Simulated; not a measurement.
All cells below were computed with r2SCAN (plane-wave PAW, no spin polarisation, atoms fixed as given).

**Question.** Rank them by pressure, from most stretched to most compressed.
A.
Hg (500 eV, 5×3×2 mesh on the cell that ran, as a rule the primitive one, fermi-dirac 0.1105 eV)
```
Hg
1.0
     4.07376    0.00000    0.00000
    -0.05111    8.13503    0.00000
    -1.81590   -3.92257    8.97825
Hg
1
Direct
  0.24814 0.15961 0.98078
```
B.
SbPd3 (500 eV, 8×8×8 mesh on the cell that ran, as a rule the primitive one, fermi-dirac 0.0583 eV)
```
Pd Sb
1.0
     4.11260    0.00000    0.00000
     0.00000    4.11260    0.00000
     0.00000    0.00000    4.11260
Pd Sb
3 1
Direct
  0.00000 0.50000 0.50000
  0.50000 0.00000 0.50000
  0.50000 0.50000 0.00000
  0.00000 0.00000 0.00000
```
C.
Nb3Ir (500 eV, 5×5×5 mesh on the cell that ran, as a rule the primitive one, methfessel-paxton 0.2646 eV)
```cif
data_structure
_symmetry_space_group_name_H-M 'Pm-3n'
_symmetry_Int_Tables_number 223
_cell_length_a 5.0682
_cell_length_b 5.0682
_cell_length_c 5.0682
_cell_angle_alpha 90.000
_cell_angle_beta 90.000
_cell_angle_gamma 90.000
_cell_volume 130.18
loop_
_atom_site_label
_atom_site_type_symbol
_atom_site_symmetry_multiplicity
_atom_site_Wyckoff_symbol
_atom_site_fract_x
_atom_site_fract_y
_atom_site_fract_z
_atom_site_occupancy
Ir1 Ir 2 a 0.00000 0.00000 0.00000 1
Nb1 Nb 6 c 0.25000 0.00000 0.50000 1
```

**Answer.** B (-8.5 GPa), A (0.0 GPa), C (12.6 GPa).

Origins: SbPd3, a known structure type with other elements, at an estimated volume; Hg, a known structure type with other elements, at an estimated volume; Nb3Ir, a known structure type with other elements, at an estimated volume. Caveats for one or more cells: the exchange-correlation potential is rough where the density is thin; wide smearing.

Cost: 3 timed runs behind this took 15 s to 2.2 min of wall time each, on one thread (processor not recorded). The program was a development build.
